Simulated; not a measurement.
An ordered 8-atom cell of B4SbAs3 on the zincblende lattice (I-42m), relaxed with r2SCAN. As has 4 B at 2.10 Å; B has 3 As at 2.07–2.10 Å and 1 Sb at 2.23 Å; As has 4 B at 2.07 Å; Sb has 4 B at 2.23 Å.

Space group I-42m (No. 121). a = 4.904 Å, b = 4.904 Å, c = 9.792 Å, α = 90.00°, β = 90.00°, γ = 90.00°

| atom | site | symmetry | x | y | z |
| --- | --- | --- | --- | --- | --- |
| As | 4d | -4.. | 0.5000 | 0.0000 | 0.2500 |
| B | 8i | ..m | 0.2643 | 0.7357 | 0.1297 |
| As | 2b | -42m | 0.5000 | 0.5000 | 0.0000 |
| Sb | 2a | -42m | 0.0000 | 0.0000 | 0.0000 |

The questions ask for values computed with an electronic-structure code on this geometry. These are computed values for a non-magnetic cell that may be hypothetical; none is a measurement.

(1) Is there a gap with r2SCAN, and of what kind?

(2) What does PBE give for the gap (8×8×8 mesh)?

(3) How does the gap change from r2SCAN to PBE+SOC (8×8×8)?

(4) What does HSE06 give for the gap (4×4×4 mesh)?

(5) Estimate the gap with PBE0 on 4×4×4.

(6) Roughly how does the cost of the HSE06 run (4×4×4) compare with r2SCAN's (8×8×8)?

(7) What are ε∞ and the Born charges with r2SCAN?

(8) What do these levels agree on?

## Answers

(1) The r2SCAN gap is indirect, 1.19 eV (Γ to Γ–M (0.39 of the way from Γ)), below the direct gap of 1.33 eV at Γ.

(2) The PBE gap is indirect, 1.03 eV (Γ to Γ–M (0.40 of the way from Γ)), below the direct gap of 1.18 eV at Γ. The gap differs by -0.16 eV from r2SCAN's.

(3) With PBE+SOC the valence top lies at Γ and the conduction bottom at Γ–M (0.39 of the way from Γ), 0.95 eV higher; the smallest vertical gap, at Γ, is 1.10 eV. Spin-orbit coupling itself accounts for -0.079 eV. The gap differs by -0.24 eV from r2SCAN's.

(4) With HSE06 the valence top lies at Γ and the conduction bottom at Γ–M (0.39 of the way from Γ), 1.63 eV higher; the smallest vertical gap, at Γ, is 1.77 eV. The gap differs by +0.44 eV from r2SCAN's.

(5) With PBE0 the valence top lies at Γ and the conduction bottom at Γ–M (0.39 of the way from Γ), 2.29 eV higher; the smallest vertical gap, at Γ, is 2.44 eV. The gap differs by +1.10 eV from r2SCAN's.

(6) About 10 times as much (4 core-minutes against 24 core-seconds, on 4 threads of AMD EPYC 9R45 96-Core Processor (Zen 5), with other jobs on the host).

(7) The clamped-ion dielectric constant comes out as 9.87 along x and y, 9.89 along z. Born charges, averaged over directions: As +0.40 to +0.46, B -0.59, Sb +1.02 e.

(8) r2SCAN covers 27 % of the step from PBE to HSE06, while HSE06 needs about 10 times r2SCAN's rough cost (on a coarser mesh). For gaps to 0.1 eV, spin-orbit coupling (up to 0.08 eV here) is at the margin. Among these functionals the gap stays indirect.

Only the levels marked +SOC include spin-orbit coupling.

Where an edge lies off the special points, it is a point of the mesh or the k point where a search put PBE's edge or least direct gap, reused for the other functionals, whose own edges may lie a little apart; PBE's own value is read along its path and can be a few hundredths of an eV high.
